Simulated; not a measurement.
6 guesses for HfBiH2 and where they end

Computed with DFT PBE, scalar-relativistic, plane waves, PAW. Settings: cutoff 420 eV, Γ-centred meshes spaced at most about 0.3 Å⁻¹, and about 0.25 Å⁻¹ or finer for metals (2π included), Gaussian smearing. No spin polarisation in the final relaxations.

Each guess was relaxed in cell and atoms at zero pressure, within the symmetry of its start. Temperature and zero-point effects are left out. Coordination counts H atoms around Bi and Hf (those within 1.25 times the shortest such distance or 1.15 times the sum of covalent radii; the shortest distance is added where it is long for a bond).

```
guess     made from  start group  V start (Å³/atom)  end group  V end (Å³/atom)  coordination at the end  gap on mesh (eV)  E over the lowest end (meV/atom)
    1    Ti2CS type     P6_3/mmc               13.4   P6_3/mmc             14.0    Hf 6, Bi 8 from 3.1 Å                 0                                 0
    2   LiAgO2 type         Pmmm               17.1       Pmmm             16.0               Hf 4, Bi 4                 0                               398
    3  MnGaNi2 type       P4/mmm               15.7     P4/mmm             14.5    Hf 8, Bi 8 from 2.7 Å                 0                               800
    4  MnGaIr2 type       P4/mmm               15.8     P4/mmm             14.7    Hf 8, Bi 8 from 3.2 Å                 0                               303
    5  BiPt2Pb type        P-6m2               16.0          ?                ?                        ?                 ?                                 ?
    6   random cell       P6/mmm               15.8     P6/mmm             19.0               Hf 2, Bi 2                 0                               738
```

Guess 5 as it starts:

Space group P-6m2 (No. 187). a = 3.878 Å, b = 3.878 Å, c = 4.911 Å, α = 90.00°, β = 90.00°, γ = 120.00°
```json
{"atom": "Hf", "site": "1a", "symmetry": "-6m2", "x": "0.0000", "y": "0.0000", "z": "0.0000"}
{"atom": "Bi", "site": "1d", "symmetry": "-6m2", "x": "0.3333", "y": "0.6667", "z": "0.5000"}
{"atom": "H", "site": "2i", "symmetry": "3m.", "x": "0.6667", "y": "0.3333", "z": "0.2502"}
```

Problem. Fill in the missing row: what does this guess relax into, and where does it rank?

Solution. It ends in space group P-6m2 (No. 187), with a = 3.276 Å, c = 6.287 Å, 14.6 Å³/atom and no gap. It lies 194 meV/atom over the lowest end, above guess 1 and below guess 4. Counting H atoms around Bi and Hf, this end has Hf 6, Bi 6 from 2.9 Å and the lowest (guess 1) has Hf 6, Bi 8 from 3.1 Å.

```cif
data_structure
_symmetry_space_group_name_H-M 'P-6m2'
_symmetry_Int_Tables_number 187
_cell_length_a 3.2758
_cell_length_b 3.2758
_cell_length_c 6.2868
_cell_angle_alpha 90.000
_cell_angle_beta 90.000
_cell_angle_gamma 120.000
_cell_volume 58.42
loop_
_atom_site_label
_atom_site_type_symbol
_atom_site_symmetry_multiplicity
_atom_site_Wyckoff_symbol
_atom_site_fract_x
_atom_site_fract_y
_atom_site_fract_z
_atom_site_occupancy
Hf1 Hf 1 a 0.00000 0.00000 0.00000 1
Bi1 Bi 1 d 0.33333 0.66667 0.50000 1
H1 H 2 i 0.66667 0.33333 0.15051 1
```

Energies over the elements count from the elements' standard structures at the same level (H₂ as a molecule), with no fitted energy shifts.

Problem. Is the lowest end bound against the elements?

Solution. Yes: its formation energy is −0.17 eV/atom. Whether it is stable depends on the other phases of the system, which aren't compared here.

Spin–orbit coupling, which can matter for Bi and Hf, is left out. A magnetic state wasn't ruled out in cells without spin, among them P-6m2, P4/mmm at 14.7 Å³/atom, Pmmm, P6/mmm, P4/mmm at 14.5 Å³/atom. With hydrogen, zero-point motion can shift formation energies by some tens of meV/atom. Cells relaxed within their symmetry can be saddle points. A lower structure may well exist outside this small set. Some candidate types were left out of the draw beforehand, so a known form may be missing.

Time and hardware: 6 of the runs behind this (PBE cell relaxation; inputs of 4 to 8 atoms) needed 87 s to 4.6 min of wall time each (median 1.9 min), on one thread of Arm Neoverse V1. Launch command: `dft run input.yaml --threads 1 --pin off --max-ram 2560MiB --backend cpu --events-out ev --progress --plain --runs-dir out`. The hosts were shared, so the times are rough. The program was a development build.
